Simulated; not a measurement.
Sb started on a Ge site in diamond Ge, 128 atoms, charge −1

All numbers come from an electronic-structure code (PAW, plane waves, no spin–orbit coupling) at the single k point (¼, ¼, ¼) without its symmetry partners. The atoms were relaxed with PBEsol in a fixed cell; other functionals are single points on those atoms unless said otherwise. The valence top and gap of the host come from its small cell on a dense mesh, with the band extrema sought between the mesh points, lined up by the mean potential, PBEsol gap 0.00 eV, r²SCAN gap 0.35 eV. The charge correction uses an assumed dielectric constant of 16.0.

Cell: a = 16.053 Å, b = 16.053 Å, c = 16.053 Å, α = 60.00°, β = 60.00°, γ = 60.00°.

Nearest atoms after relaxation, from the placed atom (for vacancies from the middle of the vacant sites): Ge at 2.63 Å, Ge at 2.63 Å, Ge at 2.63 Å, Ge at 2.64 Å.

Chemical potentials μ are those of reference phases of the elements at zero temperature by the same functional (the usual solids, diamond for C, grey Sn, and the molecules H2, N2, O2, F2, Cl2, Br2 and S8).

| functional | E(defect) − E(host) − Σ nμ + q·E_VBM (eV) | monopole (eV) | alignment (eV) | formation energy at E_F = VBM (eV) | moment (μB) | wall time, shared host |
| --- | --- | --- | --- | --- | --- | --- |
| PBEsol | 0.71 | 0.09 | -0.09 | 0.71 | 0 (no spin) | 9.9 s on NVIDIA GB200 (relaxation) |
| r²SCAN | 1.31 | 0.09 | -0.09 | 1.31 | 0 (no spin) | 15 s on NVIDIA GB200 |

r²SCAN one-electron levels near the gap (the ten most localised at most), from the host's valence top, not corrected for the charge's images:

| level (eV) | spin | filling | atoms sharing it | element of the atom with most weight |
| --- | --- | --- | --- | --- |
| -0.18 | both | 2.00 | 127.3 | spread |
| -0.18 | both | 2.00 | 127.3 | spread |
| 0.38 | both | 2.00 | 126.7 | spread |
| 0.63 | both | 0.00 | 126.3 | spread |

The charge may sit partly in a band of the host, at the cell's one k point and not at the band edge; then the formation energy is too high and the charge correction doesn't apply as it stands.

The runs had no spin polarisation though PBEsol leaves holes or close levels at the Fermi level; a state of higher spin may be lower.

One k point and a cell of this size can leave errors of several tenths of an eV in such numbers.
